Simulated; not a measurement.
# Formation energy of TaRu

```
Ta Ru
1.0
     3.17346    0.00000    0.00000
     0.00000    3.17346    0.00000
     0.00000    0.00000    3.17346
Ta Ru
1 1
Direct
  0.50000 0.50000 0.50000
  0.00000 0.00000 0.00000
```

The cell comes from a relaxation on PAW files under the same functional, begun from a database entry that needn't be the ground state.

Computed with an electronic-structure code; functional PBE, scalar-relativistic. Settings: a Γ-centred 13×13×13 k mesh, Fermi–Dirac smearing of 0.05 eV, no spin polarisation. Methods: LAPW: all electrons, basis error target 0.5 meV/atom; PAW: frozen-core files, cutoff 420 eV; norm-conserving: pseudopotentials, cutoff 1143 eV.

The elements are taken as Ru hcp, Ta bcc, each relaxed on PAW files under the same functional and computed by the same method as the compound; zero-point and thermal terms are left out.

Spin–orbit coupling is left out, which matters for the heavy atoms. The norm-conserving files are those that the library serves for this functional.

What is the formation energy by LAPW, and how far do the other methods lie from it?

-0.271 eV/atom; PAW -2.7 meV/atom; norm-conserving +0.7 meV/atom. The compound is bound against these elements; other compounds of the system weren't compared.

Give the LAPW value for one formula unit in kJ/mol.

-0.271 eV/atom × 2 atoms × 96.485 kJ/(mol·eV) = -52.3 kJ/mol, at zero temperature and without zero-point motion.

How does the cell move when LAPW relaxes it further?

The volume goes from 15.980 to 15.986 Å³/atom (+0.04 %).

Cost: 4 timed runs behind this (inputs of 2 atoms) took 2.9 s to 2.2 min of wall time each, on one thread of Arm Neoverse V2. Launch command: `dft run input.yaml --threads 1 --pin off --max-ram 2048MiB --backend cpu --events-out ev --progress --plain --runs-dir out`. The hosts were shared, so the times are rough. The program was a development build.
